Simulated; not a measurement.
Method: DFT PBE, scalar-relativistic, plane waves, PAW. Settings: cutoff 420 eV, Γ-centred meshes spaced at most about 0.3 Å⁻¹, and about 0.25 Å⁻¹ or finer for metals (2π included), Gaussian smearing. No spin polarisation.

These are static total energies at zero pressure.

Question: Order these relaxed structures of Zr2Pb2O3 by energy, lowest first, with the energy over the lowest of them.
A.

Space group P-3m1 (No. 164). a = 3.344 Å, b = 3.344 Å, c = 14.501 Å, α = 90.00°, β = 90.00°, γ = 120.00°
```json
{"atom": "Zr", "site": "2d", "symmetry": "3m.", "x": "0.6667", "y": "0.3333", "z": "0.9082"}
{"atom": "Pb", "site": "2d", "symmetry": "3m.", "x": "0.3333", "y": "0.6667", "z": "0.4022"}
{"atom": "O", "site": "2d", "symmetry": "3m.", "x": "0.3333", "y": "0.6667", "z": "0.8460"}
{"atom": "O", "site": "1a", "symmetry": "-3m.", "x": "0.0000", "y": "0.0000", "z": "0.0000"}
```

B.

Space group I2_13 (No. 199). a = 8.835 Å, b = 8.835 Å, c = 8.835 Å, α = 90.00°, β = 90.00°, γ = 90.00°
| atom | site | symmetry | x | y | z |
| --- | --- | --- | --- | --- | --- |
| Zr | 8a | .3. | 0.2148 | 0.2148 | 0.2148 |
| Pb | 8a | .3. | 0.0751 | 0.5751 | 0.9249 |
| O | 12b | 2.. | 0.2500 | 0.0000 | 0.2500 |

C.

Space group P4/mmm (No. 123). a = 3.159 Å, b = 3.159 Å, c = 13.145 Å, α = 90.00°, β = 90.00°, γ = 90.00°
```
atom  site  symmetry       x       y       z
  Zr    2g       4mm  0.0000  0.0000  0.8528
  Pb    2h       4mm  0.5000  0.5000  0.6217
   O    1a     4/mmm  0.0000  0.0000  0.0000
   O    2h       4mm  0.5000  0.5000  0.8519
```

Answer: A (0 meV/atom), C (23 meV/atom), B (110 meV/atom). Counting O atoms around Pb and Zr (those within 1.25 times the shortest such distance or 1.15 times the sum of covalent radii, 1.27 where that leaves under three; a plus sign parts nearer from farther groups; the shortest distance is added where it exceeds 1.18 times the sum of covalent radii): A has Zr 3+3, Pb 3 from 4.1 Å; C has Zr 1+4, Pb 1 from 3.0 Å; B has Zr 3, Pb 3+3 from 3.3 Å. All come from invented guesses.

For metals, differences of a few meV/atom aren't resolved. Weakly bound directions are ill-defined at this level, which has no dispersion term (P-3m1), and this can change margins and order among such cells. Spin–orbit coupling, which can matter for Pb, is left out. Cells relaxed within their symmetry can be saddle points. Some types were kept out of the candidates beforehand, so the set may lack a known form.
